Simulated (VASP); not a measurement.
## CaS (rocksalt): one GW calculation on PBE orbitals in two programs

```
Ca S
1.0
     0.00000    2.84795    2.84795
     2.84795    0.00000    2.84795
     2.84795    2.84795    0.00000
Ca S
1 1
Direct
  0.00000 0.00000 0.00000
  0.50000 0.50000 0.50000
```

Each program uses its own PAW datasets. VASP's cell holds 16 valence electrons and the unnamed code's 16. Both sum 137 empty bands with a screening cutoff of 120 eV, short of the basis and mesh limit, and the G₀W₀ gap is that of the linearised levels of the first step.

Cutoffs: 400 eV in VASP, 420 eV in the unnamed code. k meshes: 4×4×4 and 4×4×4.

|  | VASP | unnamed code |
| --- | --- | --- |
| PBE gap on the mesh | 2.36 eV | 2.36 eV |
| G₀W₀ gap on the mesh | 4.13 eV | 4.08 eV |
